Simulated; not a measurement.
**Tl₂S, before and after**

Recipe of this trial structure of Tl₂S: species swapped into a database cell of TiTe2 (P-3m1, No. 164), with S on the Ti sites and Tl on the Te sites. Lengths were set from tabulated atomic sizes, so they are only a guess.

start.cif

```cif
data_structure
_symmetry_space_group_name_H-M 'P 1'
_symmetry_Int_Tables_number 1
_cell_length_a 3.8960
_cell_length_b 3.8960
_cell_length_c 6.8444
_cell_angle_alpha 90.000
_cell_angle_beta 90.000
_cell_angle_gamma 120.000
_cell_volume 89.97
loop_
_atom_site_label
_atom_site_type_symbol
_atom_site_fract_x
_atom_site_fract_y
_atom_site_fract_z
_atom_site_occupancy
Tl1 Tl 0.66667 0.33333 0.74983 1
Tl2 Tl 0.33333 0.66667 0.25017 1
S1 S 0.00000 0.00000 0.00000 1
```

The calculation used DFT PBE, scalar-relativistic, plane waves, PAW. Cutoff 420 eV, Gaussian smearing, Γ-centred meshes. Cell and atoms relax first on a coarse mesh, the cell is then made exact in the group found at 0.06 to 0.08 Å, and last on a converged mesh; the steps can't lower the symmetry of their start. No spin polarisation.

end.cif

```cif
data_structure
_symmetry_space_group_name_H-M 'P 1'
_symmetry_Int_Tables_number 1
_cell_length_a 4.2749
_cell_length_b 4.2749
_cell_length_c 6.3649
_cell_angle_alpha 90.000
_cell_angle_beta 90.000
_cell_angle_gamma 120.000
_cell_volume 100.73
loop_
_atom_site_label
_atom_site_type_symbol
_atom_site_fract_x
_atom_site_fract_y
_atom_site_fract_z
_atom_site_occupancy
Tl1 Tl 0.66667 0.33333 0.74207 1
Tl2 Tl 0.33333 0.66667 0.25793 1
S1 S 0.00000 0.00000 0.00000 1
```

The symmetry stays P-3m1 (No. 164). The end has the anti-cadmium iodide type. The volume per atom grows by 12.0 %, from 30.0 to 33.6 Å³. The shortest distance goes from 2.83 Å (Tl–S) to 2.96 Å (Tl–S). The ratio c/a of the conventional cell changes by a factor of 0.85.

```json
{
 "Volume per atom": "33.6 Å³",
 "Density": "7.3 g/cm³",
 "Energy over the elements": "−0.351 eV/atom",
 "Gap on the 12×12×6 mesh of the 3-atom cell": "0.11 eV"
}
```

Formation energies are uncorrected and refer to the elements' standard structures at the same level. A negative formation energy is needed for stability but isn't enough: competing phases decide.

The last run used Gaussian smearing of 0.01 eV. Weakly bound directions are ill-defined at this level, which has no dispersion term. Spin–orbit coupling, which can matter for Tl, is left out. Kohn–Sham gaps at this level usually fall short of measured ones. The missing spin–orbit coupling can work the other way here. The reference form of S is held partly by dispersion forces, which this level lacks. Small gaps are read on the mesh alone, and bands can cross between its points. A later test with randomly moved atoms came back to the same energy, though modes that don't fit the test's cell weren't probed.

Cost: of two of the runs behind this (PBE cell relaxation; inputs of 3 atoms), the shorter needed 2.7 s of wall time and the longer 16 s, on one thread of AMD EPYC 9R45 (Zen 5). Launch command: `dft run input.yaml --threads 1 --pin off --max-ram 2560MiB --backend cpu --events-out ev --progress --plain --runs-dir out`. The hosts were shared, so the times are rough. The program was a development build.
